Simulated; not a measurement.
# ThGe2 (AlB2 type): equation of state and elastic constants

One table from this session's results is given with a row withheld; the runs are named, their logs left out.

Computed with an electronic-structure code (DFT LDA, scalar-relativistic, plane waves, PAW, unless a step's input says otherwise).

### The structure to begin with

Symmetry: P6/mmm, No. 191, hexagonal system. The conventional cell has a = 4.341 Å, b = 4.341 Å, c = 3.977 Å, α = 90.00°, β = 90.00°, γ = 120.00°. Th (site symmetry 6/mmm) has 12 Ge at 3.20 Å as nearest neighbours. Around Ge (site symmetry -6m2) lie 3 Ge at 2.51 Å.

As a file:

```
CELL_PARAMETERS angstrom
4.34089 0.00000 0.00000
-2.17045 3.75932 0.00000
0.00000 0.00000 3.97709
ATOMIC_POSITIONS crystal
Th 0.00000 0.00000 0.00000
Ge 0.33333 0.66667 0.50000
Ge 0.66667 0.33333 0.50000
```

An earlier run at LDA left this cell at 21.634 Å³/atom and 0.10 GPa (8×8×8 mesh).

Volume factors to run: 0.980, 1.020, 0.960, 1.040.

Set-up of the first run:

File input.yaml:

```yaml
crystal:
  lattice:
    - [4.3117598637, 0.0, 0.0]
    - [-2.1558799319, 3.734093577, 0.0]
    - [0.0, 0.0, 3.9503986523]
  atoms:
    - { symbol: Th, position: [0.0, 0.0, 0.0] }
    - { symbol: Ge, position: [0.3333333333, 0.6666666667, 0.5] }
    - { symbol: Ge, position: [0.6666666667, 0.3333333333, 0.5] }
basis:
  ecutwfc: 420
  ecutrho_ratio: 4
kpoints:
  mp_grid: { grid: [8, 8, 8] }
hamiltonian:
  xc: lda
scf:
  occupations: { method: gaussian, width: 0.05 }
output:
  forces: true
  stress: true
  eigenvalues: true
relax:
  f_tol: 0.01
  max_steps: 40
  cell: { stress_tol: 0.1, fix: [volume] }
```

Steps of the session up to this table: Scaling the volume by 0.980; At 1.020 of the relaxed volume; Volume × 0.960; Volume × 1.040.

One of the session's tables, all rows but one given; the rest of the session is left out.

It belongs to the step «Energy and pressure against volume». 

| volume (Å³/atom) | energy (meV/atom) | pressure (GPa) |
| --- | --- | --- |
| 20.768 | 12.34 | 4.57 |
| 21.201 | ? | ? |
| 21.634 | 0.00 | 0.10 |
| 22.067 | 2.28 | -1.82 |
| 22.499 | 9.54 | -3.56 |

Estimate the missing values for volume (Å³/atom) = 21.201.

Worked estimate for «energy (meV/atom)». A straight line through the neighbours (20.768, 12.34) and (21.634, 0.00) gives 12.34 + (0.00 − 12.34) × (21.201 − 20.768) / (21.634 − 20.768) = 6.17; a parabola fitted to 3 rows on both sides gives 3.35.

The run gave: energy (meV/atom): 3.13; pressure (GPa): 2.22. In «energy (meV/atom)» the line misses by +3.04 and the parabola by +0.22.

Wall times with 3 atoms in the input, where recorded: LDA fixed-volume relaxation (4 runs), 4.8 to 6.7 s each; LDA single point, 7.7 s; LDA elastic-constant run, 55 s. They ran on 4 threads (processor not recorded). This isn't a like-for-like benchmark. The program was a development build.
